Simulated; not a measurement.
# Ba3In2Br2O5, a known structure type with other elements, at an estimated volume

```yaml
crystal:
  lattice:
    - [0.00000, 4.25090, 0.00000]
    - [4.25090, 0.00000, 0.00000]
    - [2.12545, 2.12545, -12.50864]
  atoms:
    - { symbol: Ba, position: [0.50000, 0.50000, 0.00000] }
    - { symbol: Ba, position: [0.33860, 0.33860, 0.32280] }
    - { symbol: Ba, position: [0.66140, 0.66140, 0.67720] }
    - { symbol: In, position: [0.08220, 0.08220, 0.83560] }
    - { symbol: In, position: [0.91780, 0.91780, 0.16440] }
    - { symbol: Br, position: [0.20530, 0.20530, 0.58940] }
    - { symbol: Br, position: [0.79470, 0.79470, 0.41060] }
    - { symbol: O, position: [0.59400, 0.09400, 0.81200] }
    - { symbol: O, position: [0.09400, 0.59400, 0.81200] }
    - { symbol: O, position: [0.40600, 0.90600, 0.18800] }
    - { symbol: O, position: [0.90600, 0.40600, 0.18800] }
    - { symbol: O, position: [0.00000, 0.00000, 0.00000] }
```

Single point with r2SCAN, no spin polarisation. Cutoff 500 eV, PAW datasets, 6×6×6 Γ-centred k mesh, fermi-dirac filling (width 0.1 eV).

**Question.** What do density and ELF say about some of the short contacts?

**Answer.** In–O at 2.06 Å: least valence density 0.62 e/Å³ and ELF 0.16 there. Ba–O at 2.71 Å: least valence density 0.22 e/Å³ and ELF 0.11 there, a closed-shell (ionic or weak) contact. Br–In at 3.08 Å: least valence density 0.15 e/Å³ and ELF 0.10 there, a closed-shell (ionic or weak) contact. These are pseudo-fields; inside the PAW spheres they differ from the all-electron ones.

**Question.** Which element gives electrons and which takes them?

**Answer.** Bader charges in e: Ba +1.52 to +1.59, In +1.89, Br -0.75, O -1.38. In the mean In gives up most and O takes most.

**Question.** Where is the largest force?

**Answer.** The largest is on Ba3 (and as large on other atoms): 0.77 eV/Å, components (0.00, 0.00, -0.77). It makes 52° with the line to a nearest neighbour, O8 at 2.71 Å.

**Question.** Metal or insulator? Give the gap.

**Answer.** The gap is 2.27 eV, indirect (the least direct gap found is 3.01 eV). A semilocal functional usually gives too small a gap.

Origin: a known structure type with other elements, at an estimated volume, so it need not be a known compound.

The run behind this (12 atoms in its input) took 3 min on one thread (processor not recorded). The program was a development build.
